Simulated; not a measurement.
input.yaml

```yaml
crystal:
  lattice:
    - [2.4496223847, 1.4142901432, 4.181550329]
    - [-2.4496223847, 1.4142901432, 4.181550329]
    - [0.0, -2.8285802864, 4.1815503291]
  atoms:
    - { symbol: B, position: [0.0102495146, 0.6540908586, 0.0102495146] }
    - { symbol: B, position: [0.0102495146, 0.0102495146, 0.6540908586] }
    - { symbol: B, position: [0.6540908586, 0.0102495146, 0.0102495146] }
    - { symbol: B, position: [0.9897504854, 0.3459091414, 0.9897504854] }
    - { symbol: B, position: [0.3459091414, 0.9897504854, 0.9897504854] }
    - { symbol: B, position: [0.9897504854, 0.9897504854, 0.3459091414] }
    - { symbol: B, position: [0.2210103349, 0.6306550509, 0.2210103349] }
    - { symbol: B, position: [0.2210103349, 0.2210103349, 0.6306550509] }
    - { symbol: B, position: [0.6306550509, 0.2210103349, 0.2210103349] }
    - { symbol: B, position: [0.7789896651, 0.3693449491, 0.7789896651] }
    - { symbol: B, position: [0.3693449491, 0.7789896651, 0.7789896651] }
    - { symbol: B, position: [0.7789896651, 0.7789896651, 0.3693449491] }
hamiltonian:
  xc: pbe0
  pseudopotentials:
    kind: paw
    paw:
      B: "pseudopotentials/B.paw"
basis:
  ecutwfc: 420
  fft_grid_basis: typed
kpoints:
  mp_grid: { grid: [3, 3, 3], shift: [0, 0, 0] }
magnetization:
  spin_polarized: false
scf:
  occupations: { method: fermi_dirac, width: 0.1 }
```

Output

```
Engine: dft, aarch64-unknown-linux-gnu
Pseudopotentials: kind: paw
Pseudopotential: B, paw, valence charge 3, recommended cutoff 420 eV (normal) 
Functional definition: PBE0
  parameter a = 0.25
  parameter kappa = 0.804
  parameter beta = 0.06672455060314922
  exchange = (1 - a)*pbe_x(kappa = kappa, mu = beta*pi^2/3) + a*exact_x
  correlation = pbe_c(beta = beta)
Crystal: 12 atoms, lattice volume = 86.921 Å³
Basis set: ecut = 420 eV, 1693 PW (Γ)
Bands: 30, of which v1, the nominal top of the filled ones, is band 18 counted from 1 (17 counted from 0)
Symmetry: 12 space group operations
Space group: R-3m (ITA 166), of the structure as read, at distance tolerance 4.4e-5 Å
k-points: 6 of 27
Non-local potential: B, projectors of the file, l = 0: 2, l = 1: 2, l = 2: 1
PAW form: soft (Blöchl's): semilocal exchange-correlation on the pseudo side does not see the compensation charge
PAW frozen core: B, regenerated for the run's functional, and the local potential with it (the file was generated under x = pbe(κ = 0.804, μ = 0.2195149727645171), c = pbe(β = 0.06672455060314922))
PAW one-centre angular grid: B, 110 points (default); XC on 64 Gauss nodes
Initial density: superposition of atomic densities (neutral atoms: chi_scale 0, normalization atom), corrected by the library's trained network
Initial wavefunctions: pseudopotential atomic-orbital guess
Functional: x = pbe(κ = 0.804, μ = 0.2195149727645171), c = pbe(β = 0.06672455060314922), warm-up for x = 0.75 pbe(κ = 0.804, μ = 0.2195149727645171) + 0.25 exact, c = pbe(β = 0.06672455060314922)
SCF iter   1: F=—  HF=-1871.014704 eV  |F-HF|=—  |Δ(HF+E_count)|=         —  Δρ=6.74e-3  dr2=3.67e-2  ethr=1.77e-3  ⟨swp⟩=8.3  Hψ=903  notcnv=0
SCF iter   2: F=—  HF=-1871.005325 eV  |F-HF|=—  |Δ(HF+E_count)|=   9.38e-3  Δρ=2.88e-3  dr2=4.26e-3  ethr=1.02e-4  ⟨swp⟩=3.7  Hψ=322  notcnv=0
iter 3 solved again at ethr=1.10e-6 eV; its pass at ethr=1.18e-5 eV (dr2=3.94e-4 eV) is discarded
SCF iter   3: F=—  HF=-1871.005509 eV  |F-HF|=—  |Δ(HF+E_count)|=   1.83e-4  Δρ=6.73e-4  dr2=3.88e-4  ethr=1.10e-6  ⟨swp⟩=2.0  Hψ=637  notcnv=0
SCF iter   4: F=-1871.005516 eV  HF=-1871.005516 eV  |F-HF|=1.39e-7  |Δ(HF+E_count)|=   7.51e-6  Δρ=2.65e-4  dr2=3.79e-5  ethr=1.08e-6  ⟨swp⟩=3.0  Hψ=344  notcnv=0
SCF 1 stopped early in 4 iterations: F = -1871.005516 eV  dr2 = 3.79e-5
Initial density: handed on by an earlier stage of this run
Initial wavefunctions: those handed on with the density
Functional: x = 0.75 pbe(κ = 0.804, μ = 0.2195149727645171) + 0.25 exact, c = pbe(β = 0.06672455060314922)
Frozen-core exchange: fock
SCF iter   1: F=—  HF=-1872.948802 eV  |F-HF|=—  |Δ(HF+E_count)|=         —  Δρ=5.07e-3  dr2=1.62e-2  ethr=1.05e-6  ⟨swp⟩=10.0  Hψ=1018  notcnv=0
SCF iter   2: F=—  HF=-1872.942149 eV  |F-HF|=—  |Δ(HF+E_count)|=   6.65e-3  Δρ=2.21e-3  dr2=3.62e-3  ethr=1.05e-6  ⟨swp⟩=4.0  Hψ=451  notcnv=0
SCF iter   3: F=—  HF=-1872.953405 eV  |F-HF|=—  |Δ(HF+E_count)|=   1.13e-2  Δρ=1.10e-3  dr2=9.34e-4  ethr=1.05e-6  ⟨swp⟩=4.0  Hψ=419  notcnv=0
SCF iter   4: F=—  HF=-1872.953046 eV  |F-HF|=—  |Δ(HF+E_count)|=   3.59e-4  Δρ=1.52e-4  dr2=5.86e-5  ethr=1.05e-6  ⟨swp⟩=3.0  Hψ=363  notcnv=0
SCF iter   5: F=—  HF=-1872.953318 eV  |F-HF|=—  |Δ(HF+E_count)|=   2.72e-4  Δρ=1.33e-4  dr2=2.06e-5  ethr=3.26e-8  ⟨swp⟩=4.3  Hψ=538  notcnv=0  defer=1
SCF iter   6: F=-1872.953310 eV  HF=-1872.953311 eV  |F-HF|=8.10e-7  |Δ(HF+E_count)|=   6.75e-6  Δρ=2.19e-5  dr2=3.29e-6  ethr=3.26e-8  ⟨swp⟩=3.0  Hψ=359  notcnv=0
SCF 2 stopped early in 6 iterations: F = -1872.953310 eV  dr2 = 3.29e-6
hybrid outer 1: dexx = +1.385e-2 eV, tail = 1.84e-5 eV
Frozen-core exchange: fock
SCF iter   1: F=—  HF=-1872.953290 eV  |F-HF|=—  |Δ(HF+E_count)|=         —  Δρ=1.66e-5  dr2=1.70e-7  ethr=2.55e-7  ⟨swp⟩=6.5  Hψ=526  notcnv=0
iter 2 solved again at ethr=3.52e-11 eV; its pass at ethr=3.75e-10 eV (dr2=1.27e-8 eV) is discarded
SCF iter   2: F=-1872.953290 eV  HF=-1872.953290 eV  |F-HF|=3.32e-9  |Δ(HF+E_count)|=   4.87e-8  Δρ=6.69e-6  dr2=4.91e-8  ethr=3.52e-11  ⟨swp⟩=2.5  Hψ=725  notcnv=0  defer=1
SCF 3 converged in 2 iterations: F = -1872.953290 eV  dr2 = 4.91e-8
hybrid outer 2: dexx = +2.707e-7 eV, tail = 1.06e-7 eV, Δε = 1.20e-3 eV (about 1.01e-4 eV left of the loop's levels)
hybrid SCF converged: 2 outer / 8 inner (+4 warm-up), last move |dexx| = 2.71e-7 eV, tail = 1.06e-7 eV
Stability not checked: this state was not tested for a lower state beside it, because the functional holds exact exchange (a hybrid, or Hartree-Fock), whose exchange loop this test does not read (fock_operator; see scf.lower_state_search)
Free energy (F): -1872.953290 eV
Frozen-core exchange: fock
Harris-Foulkes:  -1872.953290 eV  (|F-HF|=3.32e-9)
Internal energy: -1872.953290 eV  (E = F + TS)
E sigma→0 (E₀):  -1872.953290 eV
Entropy (-TS):   -0.000000 eV (-0.000 meV/atom)
Fermi energy:    9.720297 eV
--- Per-component energies (eV) ---
  E_band       = 38.032558
  E_kinetic    = 596.359301
  E_local      = -364.808419  (includes V_loc(G=0)·N_el)
  E_nonlocal   = 132.627249
  E_hartree    = 111.255045
  E_xc         = -303.534579
  E_vxc        = -360.411718  (∫ρ·V_xc dr)
  E_exx        = -79.032983  (= α·E_x^exact, valence–valence)
  E_paw        = -951.274535  (= ΣΔE_a)
  E_vpaw       = -30.178232  (= ΣTr[D̂ρ^β])
  E_aug_tail   = -0.000032  (compensation charges beyond the density's cutoff)
  E_ewald      = -1014.391063
  E_core_change = -0.153273  (= ΣΔE_core)
  E_smearing   = -0.000000  (= −TS)
  E_closure    = -0.000000  (closes the sum)
  Σ components = -1872.953290   (vs F -1872.953290, Δ=0.00e0)
--- Band table (eV; the first three rows and the last of 6) ---
  k-point 0: bands = ["-9.7016", "-3.3993", "-3.1052", "-3.1052", "-1.8198", "-1.1455", "-1.1455", "-0.9049", "1.0461", "1.0461", "1.0956", "2.1826", "3.4699", "3.4699", "6.8400", "7.2138", "7.2138", "8.0072", "11.1161"]
  k-point 1: bands = ["-9.0660", "-5.8299", "-3.7016", "-3.6565", "-2.1330", "-1.0405", "-0.1034", "0.8564", "0.9797", "1.4906", "2.3201", "4.0672", "4.4288", "4.8299", "5.3970", "5.7741", "6.0390", "7.4739", "11.8383"]
  k-point 2: bands = ["-8.9061", "-5.5870", "-4.3200", "-4.1561", "-2.6703", "-1.4990", "0.9893", "1.1843", "1.7419", "1.8048", "3.7591", "4.2486", "4.4836", "4.8730", "5.2035", "5.3844", "5.6491", "6.1907", "11.9619"]
  k-point 5: bands = ["-8.6266", "-5.8876", "-5.2609", "-4.0159", "-2.4793", "0.1977", "0.6090", "0.7552", "1.0867", "1.6747", "3.8370", "4.1842", "4.8931", "5.1341", "5.2277", "5.5614", "6.3447", "6.7217", "11.3464"]
  guard bands above this table: 11 of the run's 30 bands. The solve was not asked for them (output.publish_guard_bands: true or output.eigenvalues: true publishes all)
```

Run time: the run behind this (12 atoms in its input) took 3.3 s of wall time on 8 threads (processor not recorded). The program was a development build.
